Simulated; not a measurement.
**In$_{2}$Au: input and output**

input.yaml

```yaml
crystal:
  lattice:
    - [0.0, 3.24775, 3.24775]
    - [3.24775, 0.0, 3.24775]
    - [3.24775, 3.24775, 0.0]
  atoms:
    - { symbol: Au, position: [0.0, 0.0, 0.0] }
    - { symbol: In, position: [0.25, 0.25, 0.25] }
    - { symbol: In, position: [0.75, 0.75, 0.75] }
  symmetry: { tolerance: 0.0003 }
kpoints:
  mp_grid: { grid: [3, 3, 3], shift: [0, 0, 0] }
magnetization:
  spin_polarized: false
scf:
  occupations: { method: fermi_dirac, width: 0.0121 }
hamiltonian:
  pseudopotentials: { kind: paw }
  xc: hse06
basis:
  ecutwfc: 420
  fft_grid_basis: typed
output:
  forces: true
  stress: true
  eigenvalues: true
  bader: true
  populations: true
  elf: true
  write_potential: true
  volumetric_format: npy
  dos:
    e_range: [-12, 8]
    de: 0.05
    projected: { site_lists: { Au: [Au], In: [In] } }
```

Excerpt of what it printed:

```
SCF iter   1: F=—  Δρ=3.68e-3  dr2=1.39e-2
SCF iter   2: F=—  Δρ=2.98e-3  dr2=7.81e-3  defer=2
SCF iter   3: F=—  Δρ=8.43e-4  dr2=2.08e-4  defer=2
SCF iter   4: F=—  Δρ=1.91e-4  dr2=1.29e-5  defer=1
SCF iter   5: F=—  Δρ=2.88e-5  dr2=4.98e-7  defer=1
SCF iter   6: F=—  Δρ=7.66e-6  dr2=2.86e-8
SCF iter   7: F=—  Δρ=1.22e-6  dr2=1.11e-9
SCF iter   8: F=-24345.5263 eV  Δρ=1.50e-7  dr2=8.79e-12
SCF iter   1: F=—  Δρ=8.98e-3  dr2=7.03e-2
SCF iter   2: F=—  Δρ=4.68e-3  dr2=1.55e-2
SCF iter   3: F=—  Δρ=1.58e-3  dr2=8.96e-4
SCF iter   4: F=—  Δρ=3.42e-4  dr2=4.95e-5
SCF iter   5: F=-24356.3788 eV  Δρ=4.98e-5  dr2=9.87e-7
hybrid outer 1: dexx = +8.602e-3 eV, tail = 3.37e-5 eV
SCF iter   1: F=—  Δρ=8.49e-5  dr2=4.07e-6
SCF iter   2: F=—  Δρ=2.19e-5  dr2=4.74e-7
SCF iter   3: F=—  Δρ=1.12e-5  dr2=4.23e-8
SCF iter   4: F=-24356.3787 eV  Δρ=3.87e-6  dr2=8.14e-9
hybrid outer 2: dexx = +5.115e-7 eV, tail = 3.17e-8 eV, Δε = 3.82e-3 eV (about 1.31e-4 eV left of the loop's levels)
Free energy (F): -24356.3787 eV
Frozen-core exchange: fock
Harris-Foulkes:  -24356.3787 eV  (|F-HF|=4.60e-9)
Internal energy: -24356.3771 eV  (E = F + TS)
E sigma→0 (E₀):  -24356.3779 eV
Entropy (-TS):   -0.0015 eV (-0.514 meV/atom)
Fermi energy:    12.8753 eV
--- Per-component energies (eV) ---
  E_band       = -437.7391
  E_kinetic    = 1092.8639
  E_local      = -4662.4319  (includes V_loc(G=0)·N_el)
  E_nonlocal   = 806.9389
  E_hartree    = 1933.7824
  E_xc         = -525.2564
  E_vxc        = -378.5592  (∫ρ·V_xc dr)
  E_exx        = -135.4999  (= α·E_x^exact, valence–valence)
  E_paw        = -18027.0746  (= ΣΔE_a)
  E_vpaw       = -893.1153  (= ΣTr[D̂ρ^β])
  E_aug_tail   = 0.0015  (compensation charges beyond the density's cutoff)
  E_ewald      = -4838.8185
  E_core_change = -0.8826  (= ΣΔE_core)
  E_smearing   = -0.0015  (= −TS)
--- Stress (GPa, compression-positive) ---
        3.6074       0.0000       0.0000
        0.0000       3.6074       0.0000
        0.0000       0.0000       3.6074
  P = ⅓ Tr σ = 3.6074 GPa (36.074 kbar)
--- Löwdin populations: 3 sites ---
  site symbol       q [e]
     0     Au     18.3636
     1     In     13.2427
     2     In     13.2427
  spilling = 0.0034 (of n_electrons = 45.0000)
--- Bader charges: 3 sites ---
  site symbol  charge [e]  shift [e]
     0     Au     -1.1003     0.0007
     1     In      0.5501     0.0004
     2     In      0.5501     0.0004
```

Absolute energies hang on the potentials; compare differences alone.

Origin: a known structure type with other elements, at an estimated volume, so it need not be a known compound. Caveats: the exchange threshold is loose for a stress; the SCF threshold is loose for a stress; hybrid functional on a coarse k mesh.

The run behind this (3 atoms in its input) took 25 s (wall time) on 2 threads (processor not recorded). The program was a development build.
